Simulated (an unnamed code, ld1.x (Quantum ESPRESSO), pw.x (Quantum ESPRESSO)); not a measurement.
## palladium: does the TM potential hold in the solid?

Pd, norm-conserving Troullier–Martins (Kleinman–Bylander form), made with ld1.x (Quantum ESPRESSO) 7.5 (PBEsol, scalar-relativistic). Core [Kr], reference 4d9 5s0 5p0 (charge +1). Waves: 5s (bound, empty): rc 2.45 bohr; 4d (bound): rc 1.90 bohr; 5p (bound, empty): rc 3.10 bohr. Local part: the p channel. Core correction: Bessel-smoothed model core, default radius (core density twice the valence density).

Atomic tests: cutoffs needed: 55 Ry and 80 Ry (the cutoffs (Ry, on a coarse ladder) from which the occupation-weighted sum of valence levels, in a spherical-Bessel basis at the reference potential, stays within 10 and 1 mRy of its value at 400 Ry); ghost test: no extra level below or beside the all-electron valence levels (s, d, p, f tested) (spherical-Bessel basis up to 400 Ry, 20 bohr box); configuration tests: 1 of 7 tests not solved or not reliable.

Crystal test: sc Pd in pw.x 7.5, no spin, 13³ k-points, Fermi–Dirac smearing 0.01 Ry, cutoffs 100/400 Ry. The reference is all-electron LAPW (unnamed code) with the same functional, mesh and smearing; V0 and B0 come from Birch–Murnaghan fits to the pressures at five volumes. Errors are pseudo minus all-electron; Δ is the rms difference of the E(V) curves that follow from these fits, minima aligned, over ±6 % about the mean V0. Mesh and smearing are coarse, so the numbers serve the comparison and aren't converged zero-temperature values; the lattice is a test structure that the element need not adopt.

```json
{"V (Å³/atom)": "16.120", "P all-electron (GPa)": "8.08", "P pseudo (GPa)": "30.04"}
{"V (Å³/atom)": "16.544", "P all-electron (GPa)": "3.47", "P pseudo (GPa)": "23.07"}
{"V (Å³/atom)": "16.968", "P all-electron (GPa)": "-0.46", "P pseudo (GPa)": "17.08"}
{"V (Å³/atom)": "17.392", "P all-electron (GPa)": "-3.81", "P pseudo (GPa)": "11.94"}
{"V (Å³/atom)": "17.816", "P all-electron (GPa)": "-6.66", "P pseudo (GPa)": "7.52"}
```

All-electron: a0 = 2.567 Å (V0 = 16.91 Å³/atom), B0 = 147.5 GPa.

Pseudopotential: mean pressure error (GPa): +17.81. The pressure does not cross zero within the volumes sampled, so no fit is given. The largest radius (3.10 bohr) exceeds half the bond length (2.43 bohr), so the spheres overlap, which is one possible source of error among others. This is a poor potential for the solid. Atomic configuration tests: 1 of 7 tests not solved or not reliable.

Task: At the middle volume, how do free energy and pressure move when the wave cutoff is lowered (ecutrho kept at four times it)?

Result:

| cutoff (Ry) | shift of F (meV/atom) | shift of P (GPa) |
| --- | --- | --- |
| 45 | +740.5 | -50.06 |
| 60 | +16.9 | -0.63 |
| 80 | +8.2 | -0.20 |

The run at the middle volume (84 k-points, 7 iterations) took about 8.1 s on one core of a shared host (Neoverse-V2, 32 threads, 247 GiB, load 9).
